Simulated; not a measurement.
Level of theory: DFT PBE, scalar-relativistic, plane waves, PAW. All cells share a 420 eV cutoff and Γ-centred k meshes spaced at most about 0.3 Å⁻¹ (about 0.25 or finer for metals, 2π included). No spin polarisation in the final relaxations.

Temperature and zero-point effects are left out. All come from trial cells, and lower structures may exist.

Task: Order these relaxed structures of SiGe by energy, lowest first, with the energy over the lowest of them.
A.

```xyz
2
Lattice="2.9273 0.0000 0.0000 0.0000 2.9273 0.0000 0.0000 0.0000 4.0454" Properties=species:S:1:pos:R:3 pbc="T T T"
Si    1.4637    1.4637    2.0227
Ge    0.0000    0.0000    0.0000
```

B.

```xyz
2
Lattice="2.7704 0.0000 0.0000 -1.3852 2.3993 0.0000 0.0000 0.0000 5.1544" Properties=species:S:1:pos:R:3 pbc="T T T"
Si    0.0000    0.0000    0.0000
Ge    0.0000    0.0000    2.5772
```

Result: B (0 meV/atom), A (182 meV/atom). Forms: B P6/mmm; A CuAu (L1_0) type, P4/mmm. Counting Ge atoms around Si (those within 1.25 times the shortest such distance or 1.15 times the sum of covalent radii; the shortest distance is added where it is long for a bond): B has Si 2; A has Si 8 from 2.9 Å. Even the lowest lies +0.33 eV/atom against the elements.

Cells relaxed within their symmetry can be saddle points. Some types were kept out of the candidates beforehand, so the set may lack a known form.

Of two of the runs behind this (PBE cell relaxation; inputs of 2 atoms), the shorter took 34 s of wall time and the longer 61 s, on one thread of Intel Xeon Platinum 8488C (Sapphire Rapids). Launch command: `dft run input.yaml --threads 1 --pin off --max-ram 2560MiB --backend cpu --events-out ev --progress --plain --runs-dir out`. The hosts were shared with other jobs. The program was a development build.
